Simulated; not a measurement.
Energy, volume and coordination in InGaN2

These are results of DFT PBE, scalar-relativistic, plane waves, PAW, not measurements. All cells share a 420 eV cutoff and Γ-centred k meshes spaced at most about 0.3 Å⁻¹ (about 0.25 or finer for metals, 2π included). No spin polarisation.

Temperature and zero-point effects are left out. Rows are sorted by volume; energies count from the lowest form computed. Coordination counts N atoms around Ga and In (those within 1.25 times the shortest such distance or 1.15 times the sum of covalent radii, 1.27 where that leaves under three). The table shows 7 of 15 forms computed.

| row | form | source | atoms | coordination | V (Å³/atom) | gap on mesh (eV) | ΔE (meV/atom) |
| --- | --- | --- | --- | --- | --- | --- | --- |
| 1 | R-3m | invented | 4 | In 6, Ga 6 | 11.4 | 0.45 | 372 |
| 2 | P-3m1 | invented | 4 | In 6, Ga 6 | 11.7 | 0 | 518 |
| 3 | chalcopyrite type, I-42d | invented | 8 | In 4, Ga 4 | 13.7 | 0.32 | 0 |
| 4 | P-4m2 | invented | 4 | In 4, Ga 4 | 13.8 | 0.19 | 25 |
| 5 | P3m1 | Materials Project | 4 | In 4, Ga 4 | 13.9 | 0.22 | ? |
| 6 | R3m | invented | 4 | In 4, Ga 4 | 13.9 | 0.11 | 51 |
| 7 | R-3m | invented | 4 | In 6, Ga 2 | 15.4 | 0 | 503 |

The cell of row 5:

```cif
data_structure
_symmetry_space_group_name_H-M 'P3m1'
_symmetry_Int_Tables_number 156
_cell_length_a 3.3961
_cell_length_b 3.3961
_cell_length_c 5.5602
_cell_angle_alpha 90.000
_cell_angle_beta 90.000
_cell_angle_gamma 120.000
_cell_volume 55.54
loop_
_atom_site_label
_atom_site_type_symbol
_atom_site_symmetry_multiplicity
_atom_site_Wyckoff_symbol
_atom_site_fract_x
_atom_site_fract_y
_atom_site_fract_z
_atom_site_occupancy
In1 In 1 a 0.00000 0.00000 0.99777 1
Ga1 Ga 1 c 0.66667 0.33333 0.49553 1
N1 N 1 c 0.66667 0.33333 0.14553 1
N2 N 1 a 0.00000 0.00000 0.60277 1
```

Q: How far above the lowest form does the open row lie?

A: 45 meV/atom, which puts it above row 4 and below row 6. Counting N atoms around Ga and In, row 5 and the lowest form (row 3) both have In 4, Ga 4. Shaken at random and relaxed again, this cell came back.

The lowest form is an invented cell; the lowest one relaxed from a database has In and Ga ordered on wurtzite sites, space group P3m1 (No. 156) and lies 45 meV/atom higher.

Kohn–Sham gaps at this level usually fall short of measured ones. The zero gap of R-3m at 15.4 Å³/atom may come from the functional, which often closes small gaps. Cells without such a test can be saddle points. Some types were kept out of the candidates beforehand, so the set may lack a known form.

Tetrahedral coordination of both cations gives the lowest energies, as expected for sp³ bonding in nitrides of this kind. The denser six-coordinate forms and the open form with two-coordinate Ga all lie far higher. Among the tetrahedral forms, cation order probably matters more than stacking. In the P3m1 cell each N has three neighbours of one metal and one of the other, whereas chalcopyrite order gives every N two In and two Ga. The even mix keeps local bonding balanced and lets N shift to accommodate the longer In–N and shorter Ga–N bonds with less strain.

The lead of chalcopyrite over P3m1 therefore doesn't show that InGaN2 prefers zinc-blende stacking, which would run against the wurtzite ground states of GaN and InN. If R3m is the zinc-blende counterpart of the layered P3m1 order, its slightly higher energy even suggests the usual wurtzite preference. Whether any of these ordered forms resists separation into GaN and InN can't be read from their relative energies.
